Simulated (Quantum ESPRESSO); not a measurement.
TiAs in Quantum ESPRESSO: the effect of target pressure

TiAs:

```xyz
2
Lattice="3.5863 0.0000 0.0000 0.0000 3.5863 0.0000 0.0000 0.0000 2.8093" Properties=species:S:1:pos:R:3 pbc="T T T"
Ti    0.0000    0.0000    0.0000
As    1.7932    1.7932    0.0000
```

The cell was built by a generator and needn't be a form met in nature.

Alike in all runs:

* Program: Quantum ESPRESSO 7.5
* Task: phonons
* Functional: LDA
* Potentials or basis: GBRV 1.5 LDA
* Cutoff: 612 eV
* Density cutoff: 4898 eV
* k mesh: 7 × 7 × 8
* Occupations: cold, width 0.2 eV
* Spin: no spin polarisation

Each run relaxes the cell or the atoms first.

Problem. One run gave: relaxed volume 16.24 Å³/atom; highest phonon frequency 342 cm⁻¹. Which target pressure did it use?
A. 20 GPa
B. 40 GPa
C. 5 GPa
D. 10 GPa
E. 0 GPa

Solution. D.

```tsv
target pressure	relaxed volume (Å³/atom)	highest phonon frequency (cm⁻¹)
0 GPa	17.58	304
5 GPa	16.84	324
10 GPa	16.24	342
20 GPa	15.30	373
40 GPa	13.98	422
```

Caveats: the mesh is thin for the phonons of a metal; some modes are imaginary; the cell is more than 3 GPa from zero pressure, which shifts response properties (some runs); the volume moved by over 15 % at a fixed basis, so the end points are rough (some runs).

Run times: 5 timed runs behind this (LDA phonon) needed 2.9 to 3.3 min of wall time each (median 3.1 min), on one thread of Intel Xeon 6975P-C (Granite Rapids). The hosts were shared, so the times are rough.
